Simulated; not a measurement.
Free-standing sheet of GdSCl:

```
Gd S Cl
1.0
     4.05044    0.00000    0.00000
    -2.02522    3.50778    0.00000
     0.00000    0.00000   32.00000
Gd S Cl
1 1 1
Direct
  0.00000 0.00000 0.50426
  0.33333 0.66667 0.54306
  0.66667 0.33333 0.45268
```

Theory: DFT PBE+D3(BJ), scalar-relativistic, plane waves, PAW. Settings: cutoff 420 eV, Γ-centred mesh 9×9×1 on the computed 3-atom cell, Gaussian smearing of 0.02 eV; collinear spin with starting moments 7.6 0.0 0.0 μB. No periodic images along c.

Without a field its gap is 2.37 eV.

Problem. An external electric field is applied along +c with the atoms held. How do the gap, the energy and the largest force respond?

Solution. 
| field (V/Å) | gap | ΔE (meV/cell) | largest force (eV/Å) |
| --- | --- | --- | --- |
| -0.20 | 2.38 eV | -19.7 | 0.110 |
| +0.10 | 2.36 eV | 5.0 | 0.058 |
| +0.20 | 2.36 eV | 6.6 | 0.114 |
| +0.35 | 2.35 eV | 3.1 | 0.198 |

All gaps are read on the mesh alone; along a band path they come out up to 0.01 eV smaller.

The state reached may not be the lowest one. Spin-orbit coupling is left out, which matters for the bands of heavy elements. Without a Hubbard U the f levels lie too near the Fermi level, so gaps, band edges and the localisation of f electrons are unreliable. The sheet is a generated trial structure of the 1T type, which may not exist. An odd k mesh misses the midpoints of the zone's edges, so a slab's gap and band edges read on it can be off. Semilocal functionals without U can misjudge the magnetic state of such a slab.

The energies follow ΔE = −p·F − ½·α·F² with |p| = 0.066 e·Å and α = 0.326 e·Å²/V a cell (4.7 Å³ as a polarisability volume), for clamped atoms.

Wall time of the runs with 3 atoms in the input: PBE+D3(BJ) single point (4 runs), 20 to 21 s each; PBE+D3(BJ) cell relaxation, 24 s. They ran on 4 threads of Arm Neoverse V1. Launch command: `dft run input.yaml --threads 4 --pin off --max-ram 10240MiB --backend cpu --events-out ev --progress --plain --runs-dir out`. The times give a sense of scale, and aren't a controlled comparison. The hosts were shared, so the times are rough. The program was a development build.
